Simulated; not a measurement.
The elements of this relaxed trial crystal are hidden behind letters.

```
lattice vectors (Å)
   2.1467    1.2394   14.7093
  -2.1467    1.2394   14.7093
   0.0000   -2.4788   14.7093
fractional positions
X 0.9994 0.9994 0.9994
Z 0.4995 0.4995 0.4995
Z 0.7524 0.7524 0.7524
Z 0.2467 0.2467 0.2467
Q 0.1330 0.1330 0.1330
Q 0.3859 0.3859 0.3859
Q 0.8802 0.8802 0.8802
Q 0.6270 0.6270 0.6270
```

Theory: DFT PBE, scalar-relativistic, plane waves, PAW. Plane waves to 420 eV, a 12×12×12 mesh through Γ for the 8-atom cell and 0.02 eV Gaussian smearing; no spin polarisation.

| Quantity | Value |
| --- | --- |
| Space group | R3m (No. 160) |
| Conventional cell | a = 4.293 Å, c = 44.128 Å |
| Volume per atom | 29.35 Å³ |
| Density | 5.99 g/cm³ |
| Energy over the elements | −0.132 eV/atom |
| Gap on the 12×12×12 mesh of the 8-atom cell | 0.53 eV |

Energies are uncorrected and count from the elements' standard states at the same level.

Question: X is a p-block element of period 5, Z is a p-block element of period 4 and Q is a p-block element of period 5. Which elements are they?

Answer: X = Sn, Z = Ge, Q = Te, so the formula is SnGe3Te4. Density times volume gives a mean mass of 5.99 × 29.35/1.6605 = 105.9 u per atom, and this set has 105.9 u. Around Sn lie 3 Te at 3.02 Å and 3 Te at 3.41 Å; Ge on its first site has 3 Te at 2.88 Å and 3 Te at 3.24 Å; Te on its first site is surrounded by 3 Ge at 2.88 Å and 3 Ge at 3.24 Å; 5 more sites not described. Other sets within the hints have nearly the same mass, so mass alone doesn't settle it; this one was computed.

These runs have no spin–orbit coupling, which can matter for Te. Kohn–Sham gaps at this level usually fall short of measured ones. The missing spin–orbit coupling can work the other way here. A structure relaxed within its symmetry needn't be a true minimum.

Cost: of two of the runs behind this (PBE cell relaxation; inputs of 8 atoms), the shorter took 7.9 min of wall time and the longer 12 min, on 1 to 4 threads of Intel Xeon at 2.5 GHz (Skylake/Cascade Lake). Launch command of the longer: `dft run input.yaml --threads 4 --pin off --max-ram 10240MiB --backend cpu --events-out ev --progress --plain --runs-dir out`. The hosts were shared, and the program was a development build.
